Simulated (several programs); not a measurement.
Many methods on one cell: ZnF2 (1T monolayer)

ZnF2 as a 1T monolayer, relaxed with r2SCAN in the unnamed code, was computed with several methods. In-plane lattice: a = 3.117 Å, b = 3.117 Å, γ = 120.0°; thickness between the outer nuclei 1.93 Å. Around Zn lie 6 F at 2.04 Å; around F lie 3 Zn at 2.04 Å. No spin polarisation and no zero-point or thermal motion; the cell was built from a prototype and may be hypothetical.

```
CELL_PARAMETERS angstrom
3.11705 0.00000 0.00000
-1.55852 2.69944 0.00000
0.00000 0.00000 27.70265
ATOMIC_POSITIONS crystal
Zn 0.00000 0.00000 0.32488
F 0.33333 0.66667 0.35980
F 0.66667 0.33333 0.28996
```
Two periodic directions, a and b.

Gaps and times are for a single point on this cell. Times are rough, from shared hosts (AMD EPYC 7R13 Processor; Arm Neoverse V1; NVIDIA H100 80GB HBM3), and each method has its own mesh and cell size. PM6 (MOPAC), PM7 (MOPAC), GFN1-xTB (tblite), GFN2-xTB (tblite) treat a cluster of cells at its zone centre, which samples few k points: where these miss a band edge, the gap comes out too large for that reason alone. Gaps from k meshes are read at a limited set of points (mesh, symmetry points, PBE's band edges), so each method's own least gap may be somewhat smaller. xTB and the PM methods were fitted mostly to molecules, and can miss a solid's gap by electronvolts. Minimal bases can be far off for gaps. Times of the plane-wave ladder aren't listed, since it ran on unlike processors and cards. GLLB-SC's gap includes the derivative discontinuity. d marks a direct gap, i an indirect one (no mark: not told apart), a dash a value that wasn't computed or didn't pass its checks.

| method | kind | gap (eV) | atoms computed | processor time |
| --- | --- | --- | --- | --- |
| PM7 (MOPAC) | semi-empirical | 6.04 | cluster | – |
| PM6 (MOPAC) | semi-empirical | 5.94 | cluster | – |
| GFN1-xTB (tblite) | tight binding | 3.13 | cluster | – |
| GFN2-xTB (tblite) | tight binding | 6.41 | cluster | – |
| light PBE (260 eV and a coarse mesh) | light plane-wave | 4.78 d | 3 | 2 s |
| PBE/single zeta (GPAW) | small basis | 4.39 d | 3 | – |
| LDA | semilocal | 4.53 d | 3 | – |
| PBE | semilocal | 4.66 d | 3 | – |
| LC-ωPBE | hybrid | 12.72 d | 3 | – |
| Hartree-Fock | exact exchange | 16.91 i | 3 | – |
| PBE0 | hybrid | 7.93 d | 3 | – |
| r2SCAN | semilocal | 5.41 d | 3 | – |
| HSE06 | hybrid | 7.17 d | 3 | – |
| GLLB-SC (GPAW) | model potential | 8.28 | 3 | – |

Against HSE06 (7.17 eV) and with closed or daggered gaps left aside, the nearest gap at the points sampled is that of PBE0 (+0.76 eV) and the farthest that of Hartree-Fock (+9.74 eV). HSE06 is only a yardstick of convenience: for gaps this wide it usually falls short of measured ones, so a larger value can be the better one.
